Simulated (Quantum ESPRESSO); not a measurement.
The system is PtS.

```xyz
4
Lattice="3.9558 0.0000 0.0000 -1.9779 3.4258 0.0000 0.0000 0.0000 5.5134" Properties=species:S:1:pos:R:3 pbc="T T T"
Pt    0.0000    0.0000    0.0000
Pt    0.0000    0.0000    2.7567
S     0.0000    2.2839    1.3783
S     1.9779    1.1419    4.1350
```

The cell comes from a database or a generator and needn't be the stable form of this composition.

Base run:

- Program: Quantum ESPRESSO 7.5
- Functional: PBEsol
- Potentials or basis: PseudoDojo 0.4.1 SR PBEsol standard
- Cutoff: 1143 eV
- Density cutoff: 4572 eV
- k mesh: 6 × 6 × 4
- Occupations: gaussian, width 0.05 eV
- Spin: collinear spin, antiferromagnetic start
- Starting moments: [2.0, -2.0, 0.0, 0.0] μB
- Hubbard terms: Pt d U = 3 eV

Its results: band gap on the k mesh none (metal or under the smearing width); pressure -17.5 GPa; net moment 0.00 μB per cell.

Question: The run is repeated on the same cell with these changes: hubbard terms from Pt d U = 3 eV to none. What comes out?

Answer: Band gap on the k mesh none (metal or under the smearing width); pressure -16.6 GPa; net moment 0.00 μB per cell.

Wall time of the runs with 4 atoms in the input: PBEsol single point, 4.9 min; PBEsol+U single point, 5.5 min. They ran on 2 MPI ranks of Intel Xeon at 2.5 GHz (Skylake/Cascade Lake). The times give a sense of scale, and aren't a controlled comparison. The hosts were shared with other jobs.
